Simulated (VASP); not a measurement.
# InP: convergence, surface energy

InP, slab, 8 atoms in the cell. R2SCAN; PAW potentials In_d, P (PBE set). VASP 6.6.1.

Wanted: surface energy, atoms not relaxed within 0.02 J/m²; face levels within 0.04 eV.

Crystal: InP, F-43m; k-point spacing in the plane (1/Å): 0.35; Face: (1 1 0); Atomic planes: 4.

Face levels: vacuum level at each face, counted from the middle of the gap.

## Vacuum (Å)

| Vacuum (Å) | Surface energy, atoms not relaxed (J/m²) | Face levels, largest deviation (eV) | Time (s) |
|---|---|---|---|
| 7 | 1.098 | 0.002 | 681 |
| 9 | 1.098 | 0.000 | 863 |
| 12 (reference) | 1.098 | 0.000 | 1412 |
| 20 | no result | no result | 3283 |

## Question

The rows run from the loosest to the tightest. For each series: choose the loosest value from which every tighter one stays within half of the tolerance.

## Answer

- vacuum (Å): 7

## The input

INCAR.step1:
```
SYSTEM = InP
PREC = Accurate
ENCUT = 330
EDIFF = 1E-6
ISMEAR = 0
SIGMA = 0.05
LREAL = .FALSE.
LASPH = .TRUE.
ALGO = Normal
NELM = 120
LWAVE = .FALSE.
LCHARG = .FALSE.
METAGGA = R2SCAN
LMIXTAU = .TRUE.
KPAR = 4
```

INCAR.step2, as INCAR.step1 but for:
```
- EDIFF = 1E-6
+ EDIFF = 1E-7
+ LVHAR = .TRUE.
+ LVACPOTAV = .TRUE.
+ LDIPOL = .TRUE.
+ IDIPOL = 3
+ DIPOL = 0.5 0.5 0.5
+ AMIN = 0.01
```

KPOINTS.step1:
```
Automatic mesh
0
Gamma
  5 4 26
  0 0 0
```

KPOINTS.step2:
```
Automatic mesh
0
Gamma
  5 4 1
  0 0 0
```

POSCAR.step1:
```
InP
1.0
    4.1728158348      0.0000000000      0.0000000000
    0.0000000000      5.9012527469      0.0000000000
    2.0864079174      2.9506263734      2.0864079174
In P
1 1
Direct
    0.0000000000      0.0000000000      0.0000000000
    0.5000000000      0.7500000000      0.0000000000
```

POSCAR.step2:
```
InP
1.0
    4.1728158348      0.0000000000      0.0000000000
    0.0000000000      5.9012527469      0.0000000000
    0.0000000000      0.0000000000     13.2592237511
In P
4 4
Direct
    0.2500000000      0.2500000000      0.2639671873
    0.7500000000      0.7500000000      0.4213223957
    0.2500000000      0.2500000000      0.5786776043
    0.7500000000      0.7500000000      0.7360328127
    0.7500000000      0.0000000000      0.2639671873
    0.2500000000      0.5000000000      0.4213223957
    0.7500000000      0.0000000000      0.5786776043
    0.2500000000      0.5000000000      0.7360328127
```

Commands (each step's output is kept before the next begins):
```
cat potpaw_PBE.64/In_d/POTCAR potpaw_PBE.64/P/POTCAR > POTCAR
cp INCAR.step1 INCAR
cp KPOINTS.step1 KPOINTS
cp POSCAR.step1 POSCAR
mpirun -np 4 vasp_std > vasp.out
rm WAVECAR CHG
cp INCAR.step2 INCAR
cp KPOINTS.step2 KPOINTS
cp POSCAR.step2 POSCAR
mpirun -np 4 vasp_std > vasp.out
```

Limits: The face is cut as in the bulk; no reconstruction is tried; the program found no field-free region, so the vacuum level is rough; the atoms keep their starting positions, so the number serves for convergence, not as the relaxed result; band edges are those on the mesh, and even and odd meshes hold different points.

The chosen input took VASP 6.6.1 681 s on 4 cores (Intel Xeon Platinum 8259CL @ 2.50GHz (Skylake/Cascade Lake)), a shared host.
